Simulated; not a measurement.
The elements of this relaxed trial crystal are hidden behind letters.

```
lattice vectors (Å)
   5.3609    0.0000    0.0000
   0.0000    5.3609    0.0000
   0.0000    0.0000    7.6176
fractional positions
X 0.5000 0.5000 0.0000
X 0.5000 0.0000 0.2395
X 0.0000 0.5000 0.7605
Z 0.0000 0.0000 0.5000
Q 0.5000 0.2495 0.1192
Q 0.0000 0.7433 0.6364
Q 0.7433 0.0000 0.3636
Q 0.2495 0.5000 0.8808
Q 0.2567 0.0000 0.3636
Q 0.7505 0.5000 0.8808
Q 0.5000 0.7505 0.1192
Q 0.0000 0.2567 0.6364
```

The calculation used an electronic-structure code, DFT PBE, scalar-relativistic, plane waves, PAW. Settings of the last relaxation (12-atom cell): 420 eV, 4×4×4 k points, Gaussian smearing of 0.02 eV, no spin polarisation.

| Quantity | Value |
| --- | --- |
| Space group | P-4m2 (No. 115) |
| Conventional cell | a = 5.361 Å, c = 7.618 Å |
| Volume per atom | 18.24 Å³ |
| Density | 2.16 g/cm³ |
| Formation energy | −2.435 eV/atom |
| Gap on the 4×4×4 mesh of the 12-atom cell | 4.61 eV |

Energies are uncorrected and count from the elements' standard states at the same level.

Question: X is a p-block element of period 3, Z is a p-block element of period 4 and Q is a p-block element of period 2. Which elements are they?

Answer: X = Si, Z = Ge, Q = O, so the formula is Si3GeO8. Density times volume gives a mean mass of 2.16 × 18.24/1.6605 = 23.7 u per atom, and this set has 23.7 u. Si on a site of symmetry -4m2 has 4 O at 1.62 Å; around Ge lie 4 O at 1.72 Å; O on its first site is surrounded by 2 Si at 1.62 Å; 2 more sites not described. Other sets within the hints have nearly the same mass, so mass alone doesn't settle it; this one was computed.

Kohn–Sham gaps at this level usually fall short of measured ones. Symmetry constrained the relaxation, so the result can be a saddle point. Another cell of Si3GeO8 relaxed alike, in P-4, lies 41 meV/atom lower, so this cell isn't the stable form at this level.

Wall times with 12 atoms in the input, where recorded: PBE single point, 11 s; PBE cell relaxation (3 runs), 82 s to 3.6 min each. They ran on one thread of Arm Neoverse V1. Launch command: `dft run input.yaml --threads 1 --pin off --max-ram 2560MiB --backend cpu --events-out ev --progress --plain --runs-dir out`. The times give a sense of scale, and aren't a controlled comparison. The hosts were shared, so the times are rough. The program was a development build.
